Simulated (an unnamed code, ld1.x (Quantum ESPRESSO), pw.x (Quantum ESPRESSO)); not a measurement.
# From atom to crystal: PAW potential for arsenic

```
Element                 : As
Generator               : ld1.x (Quantum ESPRESSO) 7.5
Type                    : PAW
Functional              : PBEsol
Relativity              : scalar-relativistic
Frozen core             : [Ar] 3d10
Valence charge          : 5
Reference configuration : 4s2 4p3
Partial waves           : 4s (bound): rcut 1.30, rcutus 1.50 bohr; 4s channel at 0.1 Ry: rcut 1.30, rcutus 1.50 bohr; 4p (bound): rcut 1.55, rcutus 1.80 bohr; 4p channel at 4.35 Ry: rcut 1.55, rcutus 1.80 bohr; 4d channel at 0.4 Ry: rcut 1.60, rcutus 2.05 bohr; 4d channel at 3.2 Ry: rcut 1.60, rcutus 2.05 bohr
Local potential         : all-electron potential smoothed inside 1.80 bohr (lloc = -1)
Core correction         : Bessel-smoothed model core inside 1.15 bohr
Augmentation charge     : PSQ, inside the norm-conserving radii
```

Atomic tests: cutoffs needed: 15 Ry and 30 Ry (the cutoffs (Ry, on a coarse ladder) from which the occupation-weighted sum of valence levels, in a spherical-Bessel basis at the reference potential, stays within 10 and 1 mRy of its value at 400 Ry); ghost test: no extra level below or beside the all-electron valence levels (s, p, d, f tested) (spherical-Bessel basis up to 400 Ry, 20 bohr box); largest excitation error: -539 meV (all-electron minus pseudo) for 4s1 4p0, out of 7 test configurations.

Crystal test: bcc As in pw.x 7.5, no spin, 14³ k-points, Fermi–Dirac smearing 0.01 Ry, cutoffs 40/320 Ry. The lattice is a test structure that the element need not adopt, and mesh and smearing are coarse.

pw.x input:

```
&control
  calculation='scf', prefix='x', pseudo_dir='./', outdir='./tmp', tstress=.true., disk_io='none'
/
&system
  ibrav=0, nat=1, ntyp=1, ecutwfc=40, ecutrho=320, nbnd=9,
  occupations='smearing', smearing='fd', degauss=0.01
/
&electrons
  conv_thr=1e-09, mixing_beta=0.4, electron_maxstep=70
/
ATOMIC_SPECIES
As 1.0 As.UPF
CELL_PARAMETERS angstrom
  -1.65456343 1.65456343 1.65456343
  1.65456343 -1.65456343 1.65456343
  1.65456343 1.65456343 -1.65456343
ATOMIC_POSITIONS crystal
As 0.0000 0.0000 0.0000
K_POINTS automatic
14 14 14 0 0 0
```

```bash
pw.x < As.scf.in > As.scf.out
```

**Question.** How does the run end?

**Answer.** It converges; the pressure is 0.16 GPa against 0.31 GPa from all-electron LAPW.  The log shows:

```
Message from routine setup:
     using ibrav=0 with symmetry is DISCOURAGED, use correct ibrav instead
     lattice parameter (alat)  =       5.4156  a.u.
     unit-cell volume          =     122.2663 (a.u.)^3
     number of electrons       =         5.00
     number of Kohn-Sham states=            9
     kinetic-energy cutoff     =      40.0000  Ry
     charge density cutoff     =     320.0000  Ry
     scf convergence threshold =      1.0E-09
     Exchange-correlation= SLA  PW   PSX  PSC
     number of k points=   104  Fermi-Dirac smearing, width (Ry)=  0.0100
     iteration #  1     ecut=    40.00 Ry     beta= 0.40
     c_bands:  1 eigenvalues not converged
     total energy              =    -172.73753334 Ry
     estimated scf accuracy    <       0.00155003 Ry
     iteration #  2     ecut=    40.00 Ry     beta= 0.40
     total energy              =    -172.73741888 Ry
     estimated scf accuracy    <       0.00044750 Ry
     iteration #  3     ecut=    40.00 Ry     beta= 0.40
     total energy              =    -172.73744651 Ry
     estimated scf accuracy    <       0.00000551 Ry
     iteration #  4     ecut=    40.00 Ry     beta= 0.40
     total energy              =    -172.73744687 Ry
     estimated scf accuracy    <       0.00000001 Ry
     iteration #  5     ecut=    40.00 Ry     beta= 0.40
     the Fermi energy is     9.4228 ev
!    total energy              =    -172.73744688 Ry
     estimated scf accuracy    <          3.2E-10 Ry
     smearing contrib. (-TS)   =      -0.00212216 Ry
     convergence has been achieved in   5 iterations
          total   stress  (Ry/bohr**3)                   (kbar)     P=        1.64
     Message from routine punch:
     Nothing written, as per user request (disk_io='none')
```

Timing: one of the runs behind this took 1.5 s on one thread of Arm Neoverse V2. The machine was shared with other jobs.
